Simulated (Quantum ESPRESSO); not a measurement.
# stanene, 1 layer: a series in biaxial strain, part 2 of 8

Wanted: a table for stanene, 1 layer against biaxial strain, and what can be fitted to it.

Quantum ESPRESSO 7.5; plane-wave DFT, PBE, GBRV ultrasoft pseudopotentials.

So far. Step 2 (Variable-cell relaxation of the reference):  The last row is no step: it is a fresh SCF in the final cell with a new plane-wave basis, +24 meV from the row before, a sign that the cell is biased by the basis (Pulay stress).

## 3. Relaxation with pw.x, -4 %

m0.relax.in reads:

```
&control
  prefix = 'm0.relax'
  outdir = './out'
  pseudo_dir = './pseudo'
  nstep = 40
  forc_conv_thr = 0.0003
  calculation = 'relax'
  tstress = .true.
/
&system
  ibrav = 0
  nat = 2
  ntyp = 1
  ecutwfc = 50
  ecutrho = 250
  occupations = 'smearing'
  smearing = 'fd'
  degauss = 0.002
/
&electrons
  conv_thr = 1e-09
  mixing_beta = 0.4
  electron_maxstep = 120
  mixing_mode = 'plain'
/
&ions
/
ATOMIC_SPECIES
  Sn  118.7100  sn_pbe_v1.4.uspp.F.UPF
CELL_PARAMETERS angstrom
  4.41292567392000 0.00000000000000 0.00000000000000
  -2.20646283744000 3.82170573888000 0.00000000000000
  0.00000000000000 0.00000000000000 15.85000000000000
ATOMIC_POSITIONS crystal
  Sn  0.666666666700 0.333333333300 0.471501985900
  Sn  0.333333333300 0.666666666700 0.528498014100
K_POINTS automatic
  6 6 1 0 0 0
```

The run is started by

```
> OMP_NUM_THREADS=1 mpirun -n 4 pw.x -nk 2 -in m0.relax.in > m0.relax.out
```

What it wrote:

```text
[banner, memory and clock lines left out]
Program PWSCF v.7.5 starts
[citation notice left out]

[...]
Message from routine setup:
[...]
bravais-lattice index     =            0
     lattice parameter (alat)  =       8.3392  a.u.
     unit-cell volume          =    1803.8886 (a.u.)^3
     number of atoms/cell      =            2
     number of atomic types    =            1
     number of electrons       =        28.00
     number of Kohn-Sham states=           18
     kinetic-energy cutoff     =      50.0000  Ry
     charge density cutoff     =     250.0000  Ry
     scf convergence threshold =      1.0E-09
     mixing beta               =       0.4000
     number of iterations used =            8  plain     mixing
     energy convergence thresh.=      1.0E-04
     force convergence thresh. =      3.0E-04
     Exchange-correlation=  SLA  PW   PBX  PBC
                           (   1   4   3   4   0   0   0)
     nstep                     =           40

[...]
PseudoPot. # 1 for Sn read from file:
     ./pseudo/sn_pbe_v1.4.uspp.F.UPF
     Pseudo is Ultrasoft + core correction, Zval = 14.0
     Generated by new atomic code, or converted to UPF format
     Using radial grid of  891 points,  6 beta functions with:
                l(1) =   0
                l(2) =   0
                l(3) =   1
                l(4) =   1
                l(5) =   2
                l(6) =   2
     Q(r) pseudized with  8 coefficients,  rinner =    1.350   1.350   1.350
                                                       1.350   1.350

     atomic species   valence    mass     pseudopotential
     Sn               14.00   118.71000     Sn( 1.00)

     12 Sym. Ops., with inversion, found

[...]
number of k points=     7  Fermi-Dirac smearing, width (Ry)=  0.0020
[...]
Dense  grid:   120331 G-vectors     FFT dimensions: (  45,  45, 160)

     Smooth grid:    86169 G-vectors     FFT dimensions: (  40,  40, 135)

     Check: negative core charge=   -0.000002

     Initial potential from superposition of free atoms

     starting charge      25.9999, renormalised to      28.0000

     negative rho (up, down):  3.181E-04 0.000E+00
     Starting wfcs are   18 randomized atomic wfcs

     per-process dynamical memory:    44.9 Mb

     Self-consistent Calculation

     iteration #  1     ecut=    50.00 Ry     beta= 0.40
     Davidson diagonalization with overlap
     ethr =  1.00E-02,  avg # of iterations =  8.7

     negative rho (up, down):  2.204E-07 0.000E+00

     total energy              =    -318.14094260 Ry
     estimated scf accuracy    <       2.31179412 Ry

     iteration #  2     ecut=    50.00 Ry     beta= 0.40
[...]
negative rho (up, down):  1.105E-05 0.000E+00

[...]
total energy              =    -318.33635051 Ry
     estimated scf accuracy    <       0.16556400 Ry

     iteration #  3     ecut=    50.00 Ry     beta= 0.40
[...]
negative rho (up, down):  9.971E-05 0.000E+00

[...]
total energy              =    -318.40431043 Ry
     estimated scf accuracy    <       0.01447920 Ry

     iteration #  4     ecut=    50.00 Ry     beta= 0.40
[...]
negative rho (up, down):  1.985E-04 0.000E+00

[...]
total energy              =    -318.41012112 Ry
     estimated scf accuracy    <       0.00187778 Ry

     iteration #  5     ecut=    50.00 Ry     beta= 0.40
[...]
negative rho (up, down):  3.367E-04 0.000E+00

[...]
total energy              =    -318.41054396 Ry
     estimated scf accuracy    <       0.00016153 Ry

     iteration #  6     ecut=    50.00 Ry     beta= 0.40
[...]
negative rho (up, down):  3.803E-04 0.000E+00

[...]
total energy              =    -318.41057790 Ry
     estimated scf accuracy    <       0.00003690 Ry

[...]
iteration # 10     ecut=    50.00 Ry     beta= 0.40
[...]
negative rho (up, down):  4.013E-04 0.000E+00

[...]
total energy              =    -318.41059771 Ry
     estimated scf accuracy    <       0.00000028 Ry

     iteration # 11     ecut=    50.00 Ry     beta= 0.40
[...]
c_bands:  1 eigenvalues not converged
[...]
negative rho (up, down):  4.017E-04 0.000E+00

[...]
total energy              =    -318.41059776 Ry
     estimated scf accuracy    <          3.8E-09 Ry

     iteration # 12     ecut=    50.00 Ry     beta= 0.40
[...]
negative rho (up, down):  4.021E-04 0.000E+00

[...]
total energy              =    -318.41059777 Ry
     estimated scf accuracy    <          2.1E-09 Ry

     iteration # 13     ecut=    50.00 Ry     beta= 0.40
[...]
negative rho (up, down):  4.025E-04 0.000E+00

[...]
End of self-consistent calculation

          k = 0.0000 0.0000 0.0000 ( 10783 PWs)   bands (ev):

   -22.7471 -22.7471 -22.6029 -22.6029 -22.5079 -22.4716 -22.2582 -22.2582
   -22.1903 -22.1903 -11.1099  -4.4706  -1.2116  -1.2116  -0.0970   0.6273
     2.3953   2.8092

          k = 0.0000 0.1925 0.0000 ( 10812 PWs)   bands (ev):

   -22.7575 -22.7504 -22.5988 -22.5759 -22.5132 -22.4494 -22.2961 -22.2893
   -22.1789 -22.1636 -10.8338  -4.7009  -2.8477  -1.7362   0.6605   1.0020
     2.6206   3.0877

[...]
the Fermi energy is    -1.2561 ev

!    total energy              =    -318.41059777 Ry
     estimated scf accuracy    <          3.4E-10 Ry
     smearing contrib. (-TS)   =      -0.00022430 Ry
     internal energy E=F+TS    =    -318.41037347 Ry

     The total energy is F=E-TS. E is the sum of the following terms:
     one-electron contribution =    -722.17604500 Ry
     hartree contribution      =     369.41150422 Ry
     xc contribution           =     -85.96798000 Ry
     ewald contribution        =     120.32214730 Ry

     convergence has been achieved in  13 iterations

     negative rho (up, down):  4.025E-04 0.000E+00

     Forces acting on atoms (cartesian axes, Ry/au):

     atom    1 type  1   force =     0.00000000    0.00000000   -0.02221632
     atom    2 type  1   force =     0.00000000    0.00000000    0.02221632

     Total force =     0.031419     Total SCF correction =     0.000147

     Computing stress (Cartesian axis) and pressure

     negative rho (up, down):  4.025E-04 0.000E+00
          total   stress  (Ry/bohr**3)                   (kbar)     P=        8.96
   0.00009692   0.00000000   0.00000000           14.26        0.00        0.00
   0.00000000   0.00009692   0.00000000            0.00       14.26        0.00
   0.00000000   0.00000000  -0.00001103            0.00        0.00       -1.62

     BFGS Geometry Optimization
     Energy error            =      9.9E-04 Ry
     Gradient error          =      2.2E-02 Ry/Bohr

     number of scf cycles    =   1
     number of bfgs steps    =   0

     energy             new  =    -318.4105977718 Ry

     new trust radius        =       0.0222163163 bohr
     new conv_thr            =       0.0000000010 Ry

ATOMIC_POSITIONS (crystal)
Sn               0.6666666667        0.3333333333        0.4707602592
Sn               0.3333333333        0.6666666667        0.5292397408

[...]
NEW-OLD atomic charge density approx. for the potential

     Check: negative core charge=   -0.000002

     negative rho (up, down):  3.968E-04 0.000E+00

     per-process dynamical memory:    40.0 Mb

[...]
!    total energy              =    -318.41154754 Ry
[...]
Total force =     0.028754     Total SCF correction =     0.000039
[...]
number of bfgs steps    =   1
[...]
energy             new  =    -318.4115475434 Ry
[...]
WARNING: bfgs curvature condition failed, Theta= 0.874
     new trust radius        =       0.0244379479 bohr
[...]
!    total energy              =    -318.41246921 Ry
[...]
Total force =     0.024502     Total SCF correction =     0.000035
[...]
number of bfgs steps    =   2
[...]
energy             new  =    -318.4124692135 Ry
[...]
new trust radius        =       0.0366569219 bohr
[...]
!    total energy              =    -318.41354759 Ry
[...]
Total force =     0.017026     Total SCF correction =     0.000036
[...]
number of bfgs steps    =   3
[...]
energy             new  =    -318.4135475917 Ry
[...]
new trust radius        =       0.0549853828 bohr
[...]
!    total energy              =    -318.41439728 Ry
[...]
Total force =     0.004717     Total SCF correction =     0.000005
[...]
number of bfgs steps    =   4
[...]
energy             new  =    -318.4143972760 Ry
[...]
new trust radius        =       0.0210713992 bohr
[...]
Self-consistent Calculation

     iteration #  1     ecut=    50.00 Ry     beta= 0.40
     Davidson diagonalization with overlap
     ethr =  1.00E-06,  avg # of iterations =  8.3

     Threshold (ethr) on eigenvalues was too large:
     Diagonalizing with lowered threshold

     Davidson diagonalization with overlap
     ethr =  2.76E-08,  avg # of iterations =  4.6

     negative rho (up, down):  3.928E-04 0.000E+00

     total energy              =    -318.41446453 Ry
     estimated scf accuracy    <       0.00000753 Ry

[...]
iteration #  6     ecut=    50.00 Ry     beta= 0.40
[...]
negative rho (up, down):  3.958E-04 0.000E+00

[...]
End of self-consistent calculation

          k = 0.0000 0.0000 0.0000 ( 10783 PWs)   bands (ev):

   -22.5565 -22.5565 -22.4096 -22.4096 -22.3595 -22.3077 -22.1137 -22.1137
   -22.0377 -22.0377 -10.7682  -4.6740  -0.8530  -0.8530   0.3082   0.3099
     2.5232   2.7433

          k = 0.0000 0.1925 0.0000 ( 10812 PWs)   bands (ev):

   -22.5580 -22.5502 -22.4118 -22.3893 -22.3395 -22.3074 -22.1433 -22.1366
   -22.0420 -22.0223 -10.4942  -4.8229  -2.5186  -1.3698   0.3614   1.2416
     2.6827   3.0601

[...]
the Fermi energy is    -1.1091 ev

!    total energy              =    -318.41446533 Ry
     estimated scf accuracy    <          5.7E-11 Ry
     smearing contrib. (-TS)   =      -0.00000129 Ry
     internal energy E=F+TS    =    -318.41446404 Ry

     The total energy is F=E-TS. E is the sum of the following terms:
     one-electron contribution =    -709.75421625 Ry
     hartree contribution      =     363.35978169 Ry
     xc contribution           =     -85.92540378 Ry
     ewald contribution        =     113.90537430 Ry

     convergence has been achieved in   6 iterations

     negative rho (up, down):  3.958E-04 0.000E+00

     Forces acting on atoms (cartesian axes, Ry/au):

     atom    1 type  1   force =    -0.00000000   -0.00000000    0.00015026
     atom    2 type  1   force =     0.00000000    0.00000000   -0.00015026

     Total force =     0.000213     Total SCF correction =     0.000044
     SCF correction compared to forces is large: reduce conv_thr to get better values

     Computing stress (Cartesian axis) and pressure

     negative rho (up, down):  3.958E-04 0.000E+00
          total   stress  (Ry/bohr**3)                   (kbar)     P=        3.78
   0.00005442   0.00000000   0.00000000            8.01        0.00        0.00
   0.00000000   0.00005442   0.00000000            0.00        8.01        0.00
   0.00000000   0.00000000  -0.00003178            0.00        0.00       -4.68

     Energy error            =      6.8E-05 Ry
     Gradient error          =      1.5E-04 Ry/Bohr

     bfgs converged in   6 scf cycles and   5 bfgs steps
     (criteria: energy <  1.0E-04 Ry, force <  3.0E-04 Ry/Bohr)

     End of BFGS Geometry Optimization

     Final energy             =    -318.4144653299 Ry

     File ./out/m0.relax.bfgs deleted, as requested
Begin final coordinates

ATOMIC_POSITIONS (crystal)
Sn               0.6666666667        0.3333333333        0.4661812353
Sn               0.3333333333        0.6666666667        0.5338187647
End final coordinates

[...]
```

The job ended after 66 s (4 MPI ranks of Arm Neoverse V1, shared host; peak memory 0.65 GiB; 4.4 min of CPU time).

Step by step:

| step | energy less that of the first step (eV) | largest force (eV/Å) |
| --- | --- | --- |
| 1 | 0.0000 | 0.5712 |
| 2 | -0.0129 | 0.5228 |
| 3 | -0.0255 | 0.4455 |
| 4 | -0.0401 | 0.3095 |
| 5 | -0.0517 | 0.0858 |
| 6 | -0.0526 | 0.0039 |

The atoms that moved most (Å):

| atom | dx | dy | dz | length |
| --- | --- | --- | --- | --- |
| Sn1 | 0.000 | 0.000 | -0.084 | 0.084 |
| Sn2 | 0.000 | 0.000 | 0.084 | 0.084 |

The relaxed structure:

```
Sn
1.0
     4.41293    0.00000    0.00000
    -2.20646    3.82171    0.00000
     0.00000    0.00000   15.85000
Sn
2
Direct
  0.66667 0.33333 0.46618
  0.33333 0.66667 0.53382
```

The relaxation lowers the energy by 26 meV an atom.

This step gave:

| Item | Value |
| --- | --- |
| free energy | -4332.2495 eV |
| Fermi energy | -1.109 eV |

## 4. Self-consistent run, -4 %

The self-consistent run of this member.

m0.scf.in reads:

```
&control
  prefix = 'm0.scf'
  outdir = './out'
  pseudo_dir = './pseudo'
  calculation = 'scf'
  tprnfor = .true.
/
&system
  ibrav = 0
  nat = 2
  ntyp = 1
  ecutwfc = 40
  ecutrho = 200
  occupations = 'smearing'
  smearing = 'fd'
  degauss = 0.002
  nbnd = 18
/
&electrons
  conv_thr = 1e-09
  mixing_beta = 0.4
  electron_maxstep = 120
  mixing_mode = 'plain'
/
ATOMIC_SPECIES
  Sn  118.7100  sn_pbe_v1.4.uspp.F.UPF
CELL_PARAMETERS angstrom
  4.41292567392000 0.00000000000000 0.00000000000000
  -2.20646283744000 3.82170573888000 0.00000000000000
  0.00000000000000 0.00000000000000 15.85000000000000
ATOMIC_POSITIONS crystal
  Sn  0.666666666700 0.333333333300 0.466181235300
  Sn  0.333333333300 0.666666666700 0.533818764700
K_POINTS automatic
  6 6 1 0 0 0
```

The run is started by

```
> OMP_NUM_THREADS=1 mpirun -n 4 pw.x -nk 2 -in m0.scf.in > m0.scf.out
```

What it wrote:

```text
[banner, memory and clock lines left out]
Program PWSCF v.7.5 starts
[citation notice left out]

[...]
Message from routine setup:
[...]
bravais-lattice index     =            0
     lattice parameter (alat)  =       8.3392  a.u.
     unit-cell volume          =    1803.8886 (a.u.)^3
     number of atoms/cell      =            2
     number of atomic types    =            1
     number of electrons       =        28.00
     number of Kohn-Sham states=           18
     kinetic-energy cutoff     =      40.0000  Ry
     charge density cutoff     =     200.0000  Ry
     scf convergence threshold =      1.0E-09
     mixing beta               =       0.4000
     number of iterations used =            8  plain     mixing
     Exchange-correlation=  SLA  PW   PBX  PBC
                           (   1   4   3   4   0   0   0)

[...]
PseudoPot. # 1 for Sn read from file:
     ./pseudo/sn_pbe_v1.4.uspp.F.UPF
     Pseudo is Ultrasoft + core correction, Zval = 14.0
     Generated by new atomic code, or converted to UPF format
     Using radial grid of  891 points,  6 beta functions with:
                l(1) =   0
                l(2) =   0
                l(3) =   1
                l(4) =   1
                l(5) =   2
                l(6) =   2
     Q(r) pseudized with  8 coefficients,  rinner =    1.350   1.350   1.350
                                                       1.350   1.350

     atomic species   valence    mass     pseudopotential
     Sn               14.00   118.71000     Sn( 1.00)

     12 Sym. Ops., with inversion, found

[...]
number of k points=     7  Fermi-Dirac smearing, width (Ry)=  0.0020
[...]
Dense  grid:    86169 G-vectors     FFT dimensions: (  40,  40, 135)

     Smooth grid:    61681 G-vectors     FFT dimensions: (  36,  36, 125)

     Initial potential from superposition of free atoms

     starting charge      25.9999, renormalised to      28.0000

     negative rho (up, down):  3.307E-04 0.000E+00
     Starting wfcs are   18 randomized atomic wfcs

     per-process dynamical memory:    33.6 Mb

     Self-consistent Calculation

     iteration #  1     ecut=    40.00 Ry     beta= 0.40
     Davidson diagonalization with overlap
     ethr =  1.00E-02,  avg # of iterations =  7.0

     total energy              =    -318.14179550 Ry
     estimated scf accuracy    <       2.29762604 Ry

     iteration #  2     ecut=    40.00 Ry     beta= 0.40
[...]
total energy              =    -318.32458879 Ry
     estimated scf accuracy    <       0.17428732 Ry

     iteration #  3     ecut=    40.00 Ry     beta= 0.40
[...]
total energy              =    -318.39645020 Ry
     estimated scf accuracy    <       0.01332089 Ry

     iteration #  4     ecut=    40.00 Ry     beta= 0.40
[...]
negative rho (up, down):  1.822E-06 0.000E+00

[...]
total energy              =    -318.40176747 Ry
     estimated scf accuracy    <       0.00110004 Ry

     iteration #  5     ecut=    40.00 Ry     beta= 0.40
[...]
negative rho (up, down):  3.785E-05 0.000E+00

[...]
total energy              =    -318.40195133 Ry
     estimated scf accuracy    <       0.00013900 Ry

     iteration #  6     ecut=    40.00 Ry     beta= 0.40
[...]
negative rho (up, down):  2.969E-05 0.000E+00

[...]
total energy              =    -318.40199022 Ry
     estimated scf accuracy    <       0.00009915 Ry

[...]
iteration #  9     ecut=    40.00 Ry     beta= 0.40
[...]
negative rho (up, down):  4.580E-05 0.000E+00

[...]
total energy              =    -318.40201955 Ry
     estimated scf accuracy    <       0.00000003 Ry

     iteration # 10     ecut=    40.00 Ry     beta= 0.40
[...]
negative rho (up, down):  4.688E-05 0.000E+00

[...]
total energy              =    -318.40201957 Ry
     estimated scf accuracy    <       0.00000008 Ry

     iteration # 11     ecut=    40.00 Ry     beta= 0.40
[...]
negative rho (up, down):  4.754E-05 0.000E+00

[...]
total energy              =    -318.40201958 Ry
     estimated scf accuracy    <       0.00000003 Ry

     iteration # 12     ecut=    40.00 Ry     beta= 0.40
[...]
negative rho (up, down):  4.846E-05 0.000E+00

[...]
End of self-consistent calculation

          k = 0.0000 0.0000 0.0000 (  7819 PWs)   bands (ev):

   -22.5451 -22.5451 -22.3972 -22.3972 -22.3469 -22.2952 -22.1010 -22.1010
   -22.0238 -22.0238 -10.7686  -4.6741  -0.8536  -0.8536   0.3101   0.3103
     2.5235   2.5235

          k = 0.0000 0.1925 0.0000 (  7743 PWs)   bands (ev):

   -22.5465 -22.5385 -22.3994 -22.3768 -22.3268 -22.2946 -22.1304 -22.1235
   -22.0284 -22.0083 -10.4946  -4.8231  -2.5188  -1.3703   0.3624   1.2424
     2.7082   3.1486

[...]
the Fermi energy is    -1.1094 ev

!    total energy              =    -318.40201961 Ry
     estimated scf accuracy    <          6.9E-10 Ry
     smearing contrib. (-TS)   =      -0.00000129 Ry
     internal energy E=F+TS    =    -318.40201832 Ry

     The total energy is F=E-TS. E is the sum of the following terms:
     one-electron contribution =    -709.74581229 Ry
     hartree contribution      =     363.36645245 Ry
     xc contribution           =     -85.92803275 Ry
     ewald contribution        =     113.90537428 Ry

     convergence has been achieved in  12 iterations

     negative rho (up, down):  4.846E-05 0.000E+00

     Forces acting on atoms (cartesian axes, Ry/au):

     atom    1 type  1   force =     0.00000000    0.00000000    0.00019484
     atom    2 type  1   force =     0.00000000    0.00000000   -0.00019484

     Total force =     0.000276     Total SCF correction =     0.000058
     SCF correction compared to forces is large: reduce conv_thr to get better values

[...]
```

Run time: 11 s. Hardware: 4 MPI ranks; peak memory 0.37 GiB.

This step gave:

```
free energy                          : -4332.0802 eV
valence top, on the run's zero       : -0.8536 eV
conduction bottom, on the run's zero : -1.388 eV
```

By band count these two levels touch or overlap: there is no gap, and they are no band edges.

(Part 2 of 8 ends here.)

[Logs are printed without paths, hosts, clocks, repeated set-up lines and the standing remarks that a program may print on its own settings, such as how far it seeks lower states.]

[Hosts, paths, dates, database ids (printed as entryN), source tags and the programs' standing remarks are cut or masked in the printed files.]

[Maps of the electrostatic potential energy from the unnamed code leave out the sawtooth potential of an applied field or a dipole correction, so their vacuum need not be flat; planar profiles and work functions include it.]
